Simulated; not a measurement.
# LuSe in the CsCl-type structure

The computed numbers are results of PBE, scalar-relativistic (no spin polarisation) in a plane-wave PAW code at 420 eV, Γ-centred 10×10×10 mesh, 0.05 eV Gaussian smearing. The datasets are the program's generated set soft_2.

```cif
data_structure
_symmetry_space_group_name_H-M 'P 1'
_symmetry_Int_Tables_number 1
_cell_length_a 3.4893
_cell_length_b 3.4893
_cell_length_c 3.4893
_cell_angle_alpha 90.000
_cell_angle_beta 90.000
_cell_angle_gamma 90.000
_cell_volume 42.48
loop_
_atom_site_label
_atom_site_type_symbol
_atom_site_fract_x
_atom_site_fract_y
_atom_site_fract_z
_atom_site_occupancy
Lu1 Lu 0.00000 0.00000 0.00000 1
Se1 Se 0.50000 0.50000 0.50000 1
```

The start was a prototype's sites filled with these elements. The Crystallography Open Database lists the compound in space group Fm-3m (rock salt), so this is a trial structure.

The cell above was scaled in volume, its shape and atoms being fixed by the lattice's symmetry. Energies are counted from the cell above.

The cell is relaxed to zero pressure at this level.

```
V (Å³/atom)  ΔE (meV/atom)  P (GPa)
      20.07           18.0      5.2
      20.39            9.2      3.6
      20.82            2.1      1.7
      21.24            0.0     -0.1
      21.67            2.3     -1.6
      22.09            8.4     -3.0
      22.73           24.1     -4.8
      23.37           46.4     -6.4
```

Q: What do the points give for the equilibrium volume, the bulk modulus and its pressure derivative (third-order Birch–Murnaghan)?

A: V0 = 21.23 Å³/atom, B0 = 83 GPa, B0′ = 4.6.

B0·V0 = 82.6 GPa × 21.23 Å³ = 10.94 eV/atom sets the scale: near the minimum ΔE ≈ ½ B0 V0 x², with x = V/V0 − 1, and a pressure of 0.8 GPa squeezes the volume by about 1 %. At the ends of the curve: x = −5.4 % predicts 16.2 meV/atom and the run gives 18.0; x = +10.1 % predicts 55.5 meV/atom and the run gives 46.4. The curve is steeper than the parabola on the compressed side and flatter on the expanded side: the bulk modulus rises with pressure.

No spin–orbit coupling, a notable omission for heavy elements. The cell is a metal with an odd number of electrons, and spin polarisation wasn't tried.

Timing: 8 of the runs behind this (PBE single point; inputs of 2 atoms) took 2.4 to 12 s of wall time each (median 3 s), on 2 threads of Arm Neoverse V1. Launch command: `dft run input.yaml --threads 2 --pin off --max-ram 2662MiB --backend cpu --events-out ev --progress --plain --runs-dir out`. The hosts were shared, so the times are rough. The program was a development build.
